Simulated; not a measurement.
# GdMnSi (P4/nmm): the equilibrium volume

At what volume is GdMnSi (P4/nmm) free of pressure?

Computed with an electronic-structure code (DFT PBE, scalar-relativistic, plane waves, PAW, unless a step's input says otherwise).

2 further runs of the same task are left out: 2 set aside as unsound or not needed. Runs told in other sessions of the task aren't counted.

## (1) Starting point

The structure is tetragonal, space group P4/nmm (No. 129). Conventional cell: a = 4.029 Å, b = 4.029 Å, c = 7.184 Å, α = 90.00°, β = 90.00°, γ = 90.00°. Around Gd (site symmetry 4mm) lie 5 Si at 2.97 to 3.17 Å and 4 Mn at 3.16 Å. Around Mn (site symmetry -4m2) lie 4 Si at 2.56 Å and 4 Mn at 2.85 Å. Si (site symmetry 4mm) is surrounded by 4 Mn at 2.56 Å and 5 Gd at 2.97 to 3.17 Å.

Coordinates:

```cif
data_structure
_symmetry_space_group_name_H-M 'P4/nmm:1'
_symmetry_Int_Tables_number 129
_cell_length_a 4.0293
_cell_length_b 4.0293
_cell_length_c 7.1838
_cell_angle_alpha 90.000
_cell_angle_beta 90.000
_cell_angle_gamma 90.000
_cell_volume 116.63
loop_
_atom_site_label
_atom_site_type_symbol
_atom_site_symmetry_multiplicity
_atom_site_Wyckoff_symbol
_atom_site_fract_x
_atom_site_fract_y
_atom_site_fract_z
_atom_site_occupancy
Gd1 Gd 2 c 0.50000 0.00000 0.66100 1
Mn1 Mn 2 a 0.00000 0.00000 0.00000 1
Si1 Si 2 c 0.50000 0.00000 0.22000 1
```

Starting moments: Gd 7.00; Mn 3.50 μB.

## (2) The first run (PBE, 4×4×4 mesh)

input.yaml reads:

```yaml
crystal:
  lattice:
    - [4.02934214, 0.0, 0.0]
    - [0.0, 4.02934214, 0.0]
    - [0.0, 0.0, 7.18378728]
  atoms:
    - { symbol: Gd, position: [0.5, 0.0, 0.661], spin: 7.0 }
    - { symbol: Gd, position: [0.0, 0.5, 0.339], spin: 7.0 }
    - { symbol: Mn, position: [0.0, 0.0, 0.0], spin: 3.5 }
    - { symbol: Mn, position: [0.5, 0.5, 0.0], spin: 3.5 }
    - { symbol: Si, position: [0.5, 0.0, 0.22] }
    - { symbol: Si, position: [0.0, 0.5, 0.78] }
basis:
  ecutwfc: 420
kpoints:
  mp_grid: { grid: [4, 4, 4] }
hamiltonian:
  xc: pbe
scf:
  occupations: { method: gaussian, width: 0.1 }
  lower_state_search: "off"
output:
  forces: true
  stress: true
  eigenvalues: true
  populations: true
  hubbard: { sites: [{ species: Gd, l: f }] }
magnetization:
  spin_polarized: true
```

Command:

```console
> dft run input.yaml --threads 8 --pin off --max-ram 14336MiB --backend cpu --events-out ev --progress --plain --runs-dir out
```

The runs that follow: Relaxing cell and atoms (PBE, 6×6×4 mesh); Relaxing cell and atoms.

Q: Predict the outcome of this session. Wanted: volume; pressure; conventional cell; gap on the mesh; spin moments in spheres.

**Answer**, as computed:

| quantity | value |
| --- | --- |
| volume | 18.682 Å³/atom |
| pressure | -0.01 GPa |
| conventional cell | a = 3.943 Å, b = 3.943 Å, c = 7.209 Å, α = 90.00°, β = 90.00°, γ = 90.00° |
| gap on the mesh | none (metal) |
| spin moments in spheres | Gd 7.08; Mn -2.09 μB |

**Reading.** Over the 3 runs shown the cell moved from 19.44 to 18.68 Å³/atom, a change of -3.9 %, where the pressure is zero within 0.01 GPa. No U acts on the 4f shell, so its levels can lie too near the Fermi level. Spin–orbit coupling is left out, though the cell holds Gd; it splits the 4f levels.

Wall times with 6 atoms in the input: PBE single point, 6.2 s; PBE cell relaxation (2 runs), 38 to 42 s each. They ran on 8 threads of Arm Neoverse V2. This isn't a like-for-like benchmark. The hosts were shared with other jobs. The program was a development build.
